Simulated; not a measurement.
**Single run: Sr$_{2}$CoMoO$_{6}$**

The input file (plane waves):

```yaml
crystal:
  lattice:
    - [0.0, 3.944047, 3.944047]
    - [3.944047, 0.0, 3.944047]
    - [3.944047, 3.944047, 0.0]
  atoms:
    - { symbol: O, position: [0.7386, 0.2614, 0.2614] }
    - { symbol: O, position: [0.2614, 0.7386, 0.2614] }
    - { symbol: O, position: [0.2614, 0.7386, 0.7386] }
    - { symbol: O, position: [0.7386, 0.2614, 0.7386] }
    - { symbol: O, position: [0.2614, 0.2614, 0.7386] }
    - { symbol: O, position: [0.7386, 0.7386, 0.2614] }
    - { symbol: Sr, position: [0.25, 0.25, 0.25] }
    - { symbol: Sr, position: [0.75, 0.75, 0.75] }
    - { symbol: Mo, position: [0.5, 0.5, 0.5] }
    - { symbol: Co, position: [0.0, 0.0, 0.0] }
  symmetry: { tolerance: 0.0003 }
kpoints:
  mp_grid: { grid: [4, 4, 4], shift: [0, 0, 0] }
magnetization:
  spin_polarized: false
scf:
  occupations: { method: cold, width: 0.1 }
  initial_density: { chi_scale: 0.1 }
hamiltonian:
  pseudopotentials: { kind: paw }
  xc: pbe
basis:
  ecutwfc: 420
  ecutrho_ratio: 9
output:
  forces: true
  stress: true
  eigenvalues: true
```

The command:

```bash
dft run input.yaml --threads 1 --pin off --max-ram 2560MiB --backend cpu --events-out ev --progress --plain --runs-dir out
```

Origin of the cell: a known structure type with other elements, at an estimated volume, so it need not be a known compound.

Output (shortened):

```
Pseudopotentials: kind: paw
Pseudopotential: O, paw, valence charge 6, recommended cutoff 420 eV (normal), O.paw
Pseudopotential: Sr, paw, valence charge 10, recommended cutoff 420 eV (normal), Sr.paw
Pseudopotential: Mo, paw, valence charge 14, recommended cutoff 420 eV (normal), Mo.paw
Pseudopotential: Co, paw, valence charge 17, recommended cutoff 420 eV (normal), Co.paw
Functional definition: PBE
  exchange = pbe_x(kappa = kappa, mu = beta*pi^2/3)
  correlation = pbe_c(beta = beta)
Crystal: 10 atoms, lattice volume = 122.703 Å³
Basis set: ecut = 420 eV, 2421 PW (Γ), exchange–correlation on 120×120×120 points (8 copies of the dense FFT grid, shifted against one another)
Bands: 54, of which v1, the nominal top of the filled ones, is band 44 counted from 1 (43 counted from 0)
Symmetry: 48 space group operations
[… 10 lines left out …]
Initial density: superposition of atomic densities (chi_scale 0.1, normalization cell, long waves kept (reshape's long-wave potential 0.01 eV rms))
Functional: x = pbe(κ = 0.804, μ = 0.219515), c = pbe(β = 0.066725)
SCF iter   1: F=—  HF=-20594.839853 eV  Δρ=2.60e-1  dr2=9.74e1  defer=6
SCF iter   2: F=—  HF=-20583.007532 eV  S|Δr|=    0.00e0  Δρ=6.03e-2  dr2=6.53e0  defer=32
SCF iter   3: F=—  HF=-20581.749691 eV  S|Δr|=    0.00e0  Δρ=2.05e-2  dr2=3.15e-1  defer=34
SCF iter   4: F=—  HF=-20581.770996 eV  S|Δr|=    0.00e0  Δρ=9.83e-3  dr2=7.57e-2  defer=33
SCF iter   5: F=—  HF=-20581.784540 eV  S|Δr|=    0.00e0  Δρ=3.76e-3  dr2=2.31e-2  defer=33
SCF iter   6: F=—  HF=-20581.784529 eV  S|Δr|=    0.00e0  Δρ=1.78e-3  dr2=3.97e-3  defer=33
SCF iter   7: F=—  HF=-20581.784150 eV  S|Δr|=    0.00e0  Δρ=7.17e-4  dr2=8.50e-4  defer=33
SCF iter   8: F=—  HF=-20581.784127 eV  S|Δr|=    0.00e0  Δρ=1.16e-4  dr2=1.71e-5  defer=33
SCF iter   9: F=—  HF=-20581.784118 eV  S|Δr|=    0.00e0  Δρ=3.17e-5  dr2=1.75e-6  defer=33
SCF iter  10: F=—  HF=-20581.784118 eV  S|Δr|=    0.00e0  Δρ=1.03e-5  dr2=1.51e-7  defer=33
SCF iter  11: F=-20581.784119 eV  HF=-20581.784119 eV  S|Δr|=    0.00e0  Δρ=2.77e-6  dr2=9.80e-9
SCF 1 converged in 11 iterations: F = -20581.784119 eV  dr2 = 9.80e-9
SCF converged after 11 iterations
Stability not checked: this state was not tested for a lower state beside it, because cold or Methfessel-Paxton smearing, or corrected tetrahedra, fill the levels in a way that the test cannot read (fill_not_monotonic; […]
Free energy (F): -20581.784119 eV
Harris-Foulkes:  -20581.784119 eV  (|F-HF|=6.98e-10)
Internal energy: -20581.772068 eV  (E = F + TS)
E sigma→0 (E₀):  -20581.780102 eV
Entropy (-TS):   -0.012051 eV (-1.205 meV/atom)
Fermi energy:    12.273541 eV
--- Per-component energies (eV) ---
  E_band       = -587.806682
  E_kinetic    = 2432.359400
  E_local      = -8204.765025  (includes V_loc(G=0)·N_el)
  E_nonlocal   = 1291.370532
  E_hartree    = 3071.292706
  E_xc         = -1132.587171
  E_vxc        = -1324.217247  (∫ρ·V_xc dr)
  E_paw        = -11052.621477  (= ΣΔE_a)
  E_vpaw       = -925.133618  (= ΣTr[D̂ρ^β])
  E_aug_tail   = 0.000247  (compensation charges beyond the density's cutoff)
  E_ewald      = -6986.821279
  E_smearing   = -0.012051  (= −TS)
  Σ components = -20581.784119   (vs F -20581.784119, Δ=0.00e0)
--- Forces (eV/Å), atoms counted from 1 ---
  atom   1  O     -2.120266     0.000000     0.000000
  atom   2  O     -0.000000    -2.120266     0.000000
  atom   3  O      2.120266    -0.000000     0.000000
  atom   4  O      0.000000     2.120266     0.000000
  atom   5  O     -0.000000    -0.000000    -2.120266
  atom   6  O      0.000000    -0.000000     2.120266
  atom   7  Sr    -0.000000     0.000000     0.000000
  atom   8  Sr    -0.000000     0.000000    -0.000000
  atom   9  Mo     0.000000    -0.000000     0.000000
  atom  10  Co    -0.000000     0.000000     0.000000
  max |Σ_I F_I| component: 1.33e-15 eV/Å
--- Stress (GPa, compression-positive) ---
        2.870763       0.000000       0.000000
        0.000000       2.870763       0.000000
        0.000000      -0.000000       2.870763
  P = ⅓ Tr σ = 2.8708 GPa (28.708 kbar)
```

Caveats: no spin polarisation, so a magnetic state may lie lower; the k mesh is coarse if the cell is a metal.

The run took 4.7 s on 1 thread of Arm Neoverse V2, with other jobs on the host, peak memory 0.54 GiB, from the program's own first density.
